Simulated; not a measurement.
Runs of the program on WS2. It takes space group P4/mmm (No. 123, tetragonal). The conventional cell has a = 3.406 Å, b = 3.406 Å, c = 10.757 Å, α = 90.00°, β = 90.00°, γ = 90.00°. W (site symmetry 4/mmm) has 4 W at 3.41 Å as nearest neighbours. S (site symmetry 4mm) is surrounded by 1 S at 1.82 Å. The cell was built by a generator and needn't be a form met in nature.

| task | level | cell | k mesh | cutoff (eV) | basis error allowed | gap on the mesh (eV) | pressure (GPa) | relaxed volume (Å³/atom) |
| --- | --- | --- | --- | --- | --- | --- | --- | --- |
| single point | PBE | as given | 8 × 8 × 3 | 413 | 0.001 eV/atom | none | -5.9 | - |
| relaxation of cell and atoms | LDA | relaxed | 6 × 6 × 2 | - | 0.002 eV/atom | none | 0.0 | 17.25 |
| relaxation of cell and atoms | PBEsol | relaxed | 6 × 6 × 2 | - | 0.002 eV/atom | none | 0.0 | (a) |
| relaxation of cell and atoms | PBE | relaxed | 6 × 6 × 2 | - | 0.002 eV/atom | none | 0.0 | 21.19 |

Alike in all rows: potentials or basis all-electron LAPW, scalar-relativistic; no spin polarisation; smearing fermi-dirac 0.05 eV.

Task: Estimate the missing entries.

Result: (a) 18.75.

Caveats: this functional lacks dispersion, which binds the layers, so the pressure and a relaxed spacing across them are unreliable (some runs); the k mesh is thin for a metal, which can move the energy by tens of meV per atom (some runs); the volume moved by over 15 % (some runs); forces of over 1 eV/Å show positions far from the minimum, so gaps and moduli don't describe the material at rest (some runs).

A k mesh can miss the band edges, and the runs leave out spin-orbit coupling on W.

A gap of «none» marks a metal or a gap under the smearing width.

Not every run made on this cell is shown here.

Wall times with 3 atoms in the input: PBE single point, 45 s; PBEsol cell relaxation, 6.7 min; LDA cell relaxation, 8 min; PBE cell relaxation, 8.5 min. They ran on 2 threads of Arm Neoverse V1 or Intel Xeon at 2.7 GHz. Launch command: `dft run input.yaml --threads 2 --pin off --max-ram 6144MiB --backend cpu --events-out ev --progress --plain --runs-dir out`. The times give a sense of scale, and aren't a controlled comparison. The hosts were shared, so the times are rough. The program was a development build.
